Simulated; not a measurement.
**LaTe2: Wannier inputs, tried as typed**

Which of these Wannier inputs for LaTe2 end well? Each is run as it stands.

Method: plane waves, PAW; the settings change from run to run, as each input shows.

4 further runs of the same task are left out: 4 that didn't finish.

## Step 1: Starting point

It takes space group P4/nmm (No. 129, tetragonal). Conventional cell: a = 4.581 Å, b = 4.581 Å, c = 9.262 Å, α = 90.00°, β = 90.00°, γ = 90.00°. La (site symmetry 4mm) has 9 Te at 3.34 to 3.41 Å as nearest neighbours. Around Te (site symmetry -4m2) lie 4 Te at 3.24 Å and 4 La at 3.41 Å. Te (site symmetry 4mm) has 5 La at 3.34 to 3.35 Å as nearest neighbours.

Coordinates:

```
CELL_PARAMETERS angstrom
4.58086 0.00000 0.00000
0.00000 4.58086 0.00000
0.00000 0.00000 9.26211
ATOMIC_POSITIONS crystal
La 0.50000 0.00000 0.27313
La 0.00000 0.50000 0.72687
Te 0.00000 0.00000 0.00000
Te 0.50000 0.50000 0.00000
Te 0.50000 0.00000 0.63335
Te 0.00000 0.50000 0.36665
```

Cell and atoms come from an earlier r2SCAN relaxation. No run includes spin-orbit coupling, which matters for La, Te.

## Step 2: Input 1

Input file input.yaml:

```yaml
crystal:
  lattice:
    - [4.5808582197, 0.0, 0.0]
    - [0.0, 4.5808582197, 0.0]
    - [0.0, 0.0, 9.2621116814]
  atoms:
    - { symbol: La, position: [0.5, 0.0, 0.2731285546] }
    - { symbol: La, position: [0.0, 0.5, 0.7268714454] }
    - { symbol: Te, position: [0.0, 0.0, 0.0] }
    - { symbol: Te, position: [0.5, 0.5, 0.0] }
    - { symbol: Te, position: [0.5, 0.0, 0.633349117] }
    - { symbol: Te, position: [0.0, 0.5, 0.366650883] }
kpoints:
  mp_grid: { grid: [4, 4, 2] }
  band_path:
    path:
      - [[0.0, 0.0, 0.0], [-1.98021968658e-51, 0.5, 0.0], [0.5, 0.5, 0.0], [0.0, 0.0, 0.0], [0.0, 0.0, 0.5], [-1.98021968658e-51, 0.5, 0.5], [0.5, 0.5, 0.5], [0.0, 0.0, 0.5]]
      - [[-1.98021968658e-51, 0.5, 0.0], [-1.98021968658e-51, 0.5, 0.5]]
      - [[0.5, 0.5, 0.0], [0.5, 0.5, 0.5]]
    npoints: 10
hamiltonian:
  xc: r2scan
scf:
  occupations: { method: fermi_dirac, width: 0.02 }
  n_extra_bands: 6
output:
  forces: false
  stress: false
  eigenvalues: true
  wannier:
    kmesh: [4, 4, 2]
    projections: [{ species: Te, l: s, shell: 5 }, { species: Te, l: p, shell: 5 }]
    minimise: true
    write_hr: true
    conv_tol: 1.0e-08
    max_iter: 3000
```

Started as:

```sh
> dft run input.yaml --threads 4 --pin off --max-ram 5529MiB --backend cpu --events-out ev --progress --plain --runs-dir out
```

What it wrote, cut to the lines that bear on the results:

```text
Warning: RAYON_NUM_THREADS=4 ignored (pool sized by the plan → 4); use --threads N
La: projections on atomic orbitals take those of the free atom [Kr 4d10] 4f0 5s2 5p6 5d1 6s2, of charge +0.00 (hamiltonian.pseudopotentials.projection_atoms); the dataset's partial waves leave at most 1.9e-5 of an orbital's norm unspanned inside its sphere
scf.n_extra_bands = 6 over 43 filled bands (N_el = 86.0): the run solves 49 bands
[...]
Pseudopotentials: kind: paw
Pseudopotential: La, paw, valence charge 11, recommended cutoff 500 eV (meta_gga), La.paw
Pseudopotential: Te, paw, valence charge 16, recommended cutoff 500 eV (meta_gga), Te.paw
Functional definition: r2SCAN
[...]
Crystal: 6 atoms, lattice volume = 194.359 Å³
Basis set: ecut = 500 eV, 4933 PW (Γ), exchange–correlation on 144×144×288 points (64 copies of the dense FFT grid, shifted against one another)
Bands: 49, of which v1, the nominal top of the filled ones, is band 43 counted from 1 (42 counted from 0)
Symmetry: 16 space group operations
Space group: P4/nmm (ITA 129), of the structure as read, at distance tolerance 5.8e-5 Å
k-points: 12 of 32
[...]
SCF iter   1: F=—  HF=-40518.273944 eV  |F-HF|=—  |Δ(HF+E_count)|=         —  Δρ=8.56e-3  dr2=3.27e-1  dr2_τ=8.89e-3  ethr=1.77e-3  ⟨swp⟩=10.7  Hψ=2653  notcnv=0
[...]
SCF iter   8: F=-40518.322338 eV  HF=-40518.322338 eV  |F-HF|=5.97e-10  |Δ(HF+E_count)|=   6.25e-8  Δρ=1.67e-6  dr2=7.50e-9  dr2_τ=2.15e-10  ethr=1.16e-10  ⟨swp⟩=12.2  Hψ=2391  notcnv=0
[...]
NSCF: frozen V_eff on 93 k-points
NSCF: frozen V_eff on 15 k-points
WARN: eigensolver did not converge in 15 slots of this pass, the one above among them; of largest residual over every band (k=6): 3 band(s) unlocked (lowest unlocked band 46, counted from 0; max residual 9.63e-2 eV among the unlocked bands, 9.63e-2 eV over every band); of lowest unlocked [...]
the Wannier pass solved 15 of the 32 points of its mesh, and has the states at the others by symmetry: states obtained by the crystal's operations at points that were solved too leave a residual of 3.73e-13 eV (read by the count's bands and the next), within 1.67e-5 eV
NSCF: frozen V_eff on 15 k-points
the Wannier pass solved 15 of the 32 points of its mesh, and has the states at the others by symmetry: states obtained by the crystal's operations at points that were solved too leave a residual of 4.38e-13 eV (read by the count's bands and the next), within 1.67e-5 eV
SCF converged after 8 iterations
Free energy (F): -40518.322338 eV
[...]
E sigma→0 (E₀):  -40518.322318 eV
Entropy (-TS):   -0.000040 eV (-0.007 meV/atom)
Fermi energy:    10.660679 eV
[...]
--- Band table (eV; the first three rows and the last of 12) ---
[...]
Wannier search: line search 1 of at most 3000: gauge-dependent spread (as the search counts it) 12.6966899 Å², largest recent change 7.9e-1 Å² and fall left 5.2e-3 Å² against conv_tol 1.0e-8 Å², 0 stops escaped
WARN: <dir> 60 periodic images of 60 elements of H(R) lie 4.88e-4 to 1.95e-3 Å beyond their element's nearest image, near the 9.77e-4 Å window within which an element is shared among its images; whether they share it moves the interpolated H(k) by 3.4e-2 eV (Frobenius norm, root mean [...]
```

Wall time 29 s (4 threads of Arm Neoverse V1, shared host); peak memory 1.2 GiB.

The run ended, but the log doubts its result. The cause: the eigensolver left some bands unconverged. The analysis is set aside.

## Step 3: Input 2

Edit input.yaml of step 2 so:

```diff
@@ -21,3 +21,3 @@
 hamiltonian:
-  xc: r2scan
+  xc: pbe
 scf:
@@ -31,3 +31,3 @@
     kmesh: [4, 4, 2]
-    projections: [{ species: Te, l: s, shell: 5 }, { species: Te, l: p, shell: 5 }]
+    projections: [{ species: Te, l: p, shell: 5 }]
     minimise: true
@@ -35,2 +35,3 @@
     conv_tol: 1.0e-08
-    max_iter: 3000
+    max_iter: 1000
+    stability_check: false
```

Started as:

```sh
> dft run input.yaml --threads 4 --pin off --max-ram 5529MiB --backend cpu --events-out ev --progress --plain --runs-dir out
```

What it wrote, cut to the lines that bear on the results:

```text
Warning: RAYON_NUM_THREADS=4 ignored (pool sized by the plan → 4); use --threads N
La: projections on atomic orbitals take those of the free atom [Kr 4d10] 4f0 5s2 5p6 5d1 6s2, of charge +0.00 (hamiltonian.pseudopotentials.projection_atoms); the dataset's partial waves leave at most 1.9e-5 of an orbital's norm unspanned inside its sphere
scf.n_extra_bands = 6 over 43 filled bands (N_el = 86.0): the run solves 49 bands
[...]
[... 1 set-up line as earlier in the session ...]
Pseudopotential: La, paw, valence charge 11, recommended cutoff 420 eV (normal), La.paw
Pseudopotential: Te, paw, valence charge 16, recommended cutoff 420 eV (normal), Te.paw
Functional definition: PBE
[...]
Crystal: 6 atoms, lattice volume = 194.359 Å³
Basis set: ecut = 420 eV, 3799 PW (Γ)
Bands: 49, of which v1, the nominal top of the filled ones, is band 43 counted from 1 (42 counted from 0)
[... 2 set-up lines as earlier in the session ...]
k-points: 12 of 32
[...]
WARN: eigensolver did not converge in 9 slots of this pass, the one above among them; of largest residual over every band (k=6): 2 band(s) unlocked (lowest unlocked band 47, counted from 0; max residual 7.77e-4 eV among the unlocked bands, 7.77e-4 eV over every band); of lowest unlocked [...]
NSCF: frozen V_eff on 15 k-points
the Wannier pass solved 15 of the 32 points of its mesh, and has the states at the others by symmetry: states obtained by the crystal's operations at points that were solved too leave a residual of 4.42e-13 eV (read by the count's bands and the next), within 1.67e-5 eV
NSCF: frozen V_eff on 15 k-points
the Wannier pass solved 15 of the 32 points of its mesh, and has the states at the others by symmetry: states obtained by the crystal's operations at points that were solved too leave a residual of 3.74e-13 eV (read by the count's bands and the next), within 1.67e-5 eV
SCF converged after 7 iterations
Free energy (F): -40428.375280 eV
[...]
E sigma→0 (E₀):  -40428.374665 eV
Entropy (-TS):   -0.001229 eV (-0.205 meV/atom)
Fermi energy:    10.579847 eV
[...]
--- Band table (eV; the first three rows and the last of 12) ---
[...]
Wannier search: line search 1 of at most 1000: gauge-dependent spread (as the search counts it) 1.7124872 Å², largest recent change 6.4e-2 Å² against conv_tol 1.0e-8 Å², 0 stops escaped
```

Wall time 25 s (4 threads of Arm Neoverse V1, shared host); peak memory 0.76 GiB.

The run ended, but the log doubts its result. The cause: the eigensolver left some bands unconverged. The analysis is set aside.

## Step 4: Input 3

Edit input.yaml of step 3 so:

```diff
@@ -24,3 +24,3 @@
   occupations: { method: fermi_dirac, width: 0.02 }
-  n_extra_bands: 6
+  n_extra_bands: 12
 output:
@@ -36,2 +36,2 @@
     max_iter: 1000
-    stability_check: false
+    disentanglement: { window: [2.35, 25.46] }
```

Started as:

```sh
> dft run input.yaml --threads 4 --pin off --max-ram 5529MiB --backend cpu --events-out ev --progress --plain --runs-dir out
```

What it wrote, cut to the lines that bear on the results:

```text
Warning: RAYON_NUM_THREADS=4 ignored (pool sized by the plan → 4); use --threads N
La: projections on atomic orbitals take those of the free atom [Kr 4d10] 4f0 5s2 5p6 5d1 6s2, of charge +0.00 (hamiltonian.pseudopotentials.projection_atoms); the dataset's partial waves leave at most 1.9e-5 of an orbital's norm unspanned inside its sphere
scf.n_extra_bands = 12 over 43 filled bands (N_el = 86.0): the run solves 55 bands
[...]
[... 4 set-up lines as earlier in the session ...]
[...]
Crystal: 6 atoms, lattice volume = 194.359 Å³
Basis set: ecut = 420 eV, 3799 PW (Γ)
Bands: 55, of which v1, the nominal top of the filled ones, is band 43 counted from 1 (42 counted from 0)
[... 2 set-up lines as earlier in the session ...]
k-points: 12 of 32
[...]
WARN: eigensolver did not converge in 8 slots of this pass, the one above among them; of largest residual over every band (k=14): 1 band(s) unlocked (lowest unlocked band 53, counted from 0; max residual 7.07e-4 eV among the unlocked bands, 7.07e-4 eV over every band); of lowest unlocked [...]
NSCF: frozen V_eff on 15 k-points
the Wannier pass solved 15 of the 32 points of its mesh, and has the states at the others by symmetry: states obtained by the crystal's operations at points that were solved too leave a residual of 5.10e-13 eV (read by the count's bands and the next), within 1.67e-5 eV
NSCF: frozen V_eff on 15 k-points
the Wannier pass solved 15 of the 32 points of its mesh, and has the states at the others by symmetry: states obtained by the crystal's operations at points that were solved too leave a residual of 5.52e-13 eV (read by the count's bands and the next), within 1.67e-5 eV
SCF converged after 7 iterations
Free energy (F): -40428.375280 eV
[...]
E sigma→0 (E₀):  -40428.374665 eV
Entropy (-TS):   -0.001229 eV (-0.205 meV/atom)
Fermi energy:    10.579847 eV
[...]
--- Band table (eV; the first three rows and the last of 12) ---
[...]
Wannier search: line search 1 of at most 1000: gauge-dependent spread (as the search counts it) 0.2080729 Å², largest recent change 4.2e-3 Å² and fall left 7.9e-7 Å² against conv_tol 1.0e-8 Å², 0 stops escaped
```

Run time: 47 s. Hardware: 4 threads of Arm Neoverse V1, shared host; peak memory 0.88 GiB.

The run ended, but the log doubts its result. The cause: the eigensolver left some bands unconverged. The analysis is set aside.

## Step 5: How the runs ended

```tsv
input	settings	ended	fault	time
1	r2SCAN, 16 functions, 4×4×2	ended with warnings	the eigensolver left some bands unconverged	29 s
2	PBE, 12 functions, 4×4×2	ended with warnings	the eigensolver left some bands unconverged	25 s
3	PBE, 12 functions, 4×4×2, window 2.35 to 25.46 eV	ended with warnings	the eigensolver left some bands unconverged	47 s
```

3 ended with warnings. No run passed without a fault or warning, so no result is quoted.
